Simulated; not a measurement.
V3MoS8: stable or not

It was reached by relaxing an invented guess, and it needn't be the stable form of this composition.

Theory: DFT PBE, scalar-relativistic, plane waves, PAW. Plane waves to 420 eV, a 12×12×2 mesh through Γ for the 12-atom cell and 0.10 eV Gaussian smearing; collinear spin.

```
V Mo S
1.0
     3.18191    0.00000    0.00000
    -1.59095    2.75561    0.00000
     0.00000    0.00000   27.77810
V Mo S
3 1 8
Direct
  0.33333 0.66667 0.75337
  0.33333 0.66667 0.24663
  0.66667 0.33333 0.00000
  0.66667 0.33333 0.50000
  0.33333 0.66667 0.94644
  0.33333 0.66667 0.44373
  0.66667 0.33333 0.69979
  0.66667 0.33333 0.19310
  0.33333 0.66667 0.05356
  0.33333 0.66667 0.55627
  0.66667 0.33333 0.80690
  0.66667 0.33333 0.30021
```

The zero of energy is the elements' standard structures at the same level; no fitted shifts are applied.

**Question.** These tests were run: energy against the elements; phonons at Γ. What do they show?

**Answer.**

```tsv
test	result
energy against the elements	−0.89 eV/atom
phonons at Γ	lowest optical mode 5 cm⁻¹
```

It fails none of these tests. Whether a mixture of other phases lies lower isn't tested here. Phonons away from Γ weren't computed.

No dispersion correction is applied, so the spacing and binding between layers, chains or molecules are poorly described. No Hubbard U is applied to the 3d shell of V. The reference form of S is held partly by dispersion forces, which this level lacks. The magnetic state reached may not be the lowest. The run for the phonons used a 12×12×2 k mesh and Gaussian smearing of 0.20 eV. The cell carries site moments V 0.8 (×3) μB.

Wall time of the runs, where recorded: PBE single point (12 atoms), 17 s; PBE cell relaxation (2 runs, 12 atoms), 2 to 8.6 min each; PBE phonon run, 32 min. They ran on 4 threads of Intel Xeon at 2.7 GHz. Launch command: `dft run input.yaml --threads 4 --pin off --max-ram 8192MiB --backend cpu --events-out ev --progress --plain --runs-dir out`. Each time covers all that its run computed. The hosts were shared, and the program was a development build.
